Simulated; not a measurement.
Relaxed sheet of GaAsCl2 (a trial structure of the chair type):

```xyz
4
Lattice="4.1163 0.0000 0.0000 -2.0582 3.5648 0.0000 0.0000 0.0000 34.3067" Properties=species:S:1:pos:R:3 pbc="T T F"
Ga    0.0000    2.3765   16.3833
As    2.0582    1.1883   15.6477
Cl    0.0000    2.3765   18.5397
Cl    2.0582    1.1883   13.4594
```

These are results of DFT PBE+D3(BJ), scalar-relativistic, plane waves, PAW, not measurements. Plane waves to 420 eV, a k mesh through Γ of 9×9×1 on the computed 4-atom cell and Gaussian smearing (0.02 eV); no spin polarisation. No periodic images along c.

Atoms relax at each strain; stress is positive in compression. Unstrained: gap 0.94 eV, thickness 5.080 Å.

Problem. How does it respond to biaxial strain of -4, -2, +2, +4, +7 %?

Solution.
| strain (%) | ΔE (meV/cell) | σxx (N/m) | σyy (N/m) | gap | thickness (Å) |
| --- | --- | --- | --- | --- | --- |
| -4 | 83.3 | 2.48 | 2.48 | 1.54 eV | 5.137 |
| -2 | 19.9 | 1.13 | 1.13 | 1.23 eV | 5.107 |
| +2 | 17.3 | -0.91 | -0.91 | 0.68 eV | 5.056 |
| +4 | 65.8 | -1.63 | -1.63 | 0.44 eV | 5.037 |
| +7 | 185.0 | -2.42 | -2.42 | 0.13 eV | 5.011 |

An odd mesh misses points on the zone edge, so a gap read on it can be too wide. Gaps are read on the k points sampled, so a band crossing between them can be missed.

Wall-clock times with 4 atoms in the input, where recorded: PBE+D3(BJ) relaxation (5 runs), 41 to 66 s each; PBE+D3(BJ) cell relaxation, 79 s. They ran on one thread (processor not recorded). This isn't a like-for-like benchmark. The program was a development build.
